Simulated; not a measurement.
# BeS (F-43m) at 3 levels of theory

One geometry, relaxed with PBE; plane waves with PAW potentials, scalar-relativistic. No spin polarisation. Gaps are the least over mesh and band path; pressure is positive in compression.

```cif
data_structure
_symmetry_space_group_name_H-M 'F-43m'
_symmetry_Int_Tables_number 216
_cell_length_a 4.8763
_cell_length_b 4.8763
_cell_length_c 4.8763
_cell_angle_alpha 90.000
_cell_angle_beta 90.000
_cell_angle_gamma 90.000
_cell_volume 115.95
loop_
_atom_site_label
_atom_site_type_symbol
_atom_site_symmetry_multiplicity
_atom_site_Wyckoff_symbol
_atom_site_fract_x
_atom_site_fract_y
_atom_site_fract_z
_atom_site_occupancy
Be1 Be 4 c 0.25000 0.25000 0.25000 1
S1 S 4 a 0.00000 0.00000 0.00000 1
```

```tsv
level	cutoff (eV)	k mesh	gap (eV)	pressure (GPa)
PBE	420	8×8×8	3.15	0.0
r2SCAN	500	8×8×8	3.60	-0.5
PBEsol	420	8×8×8	2.96	-2.2
```

The cell was reached from a generator's guess, though it ends in a space group that the Crystallography Open Database lists for this formula.

Wall times with 2 atoms in the input, where recorded: PBE cell relaxation, 2.1 s; PBE single point, 19 s; PBEsol single point, 19 s; r2SCAN single point, 26 s. They ran on one thread of Arm Neoverse V1. This isn't a like-for-like benchmark. The hosts were shared, so the times are rough. The program was a development build.
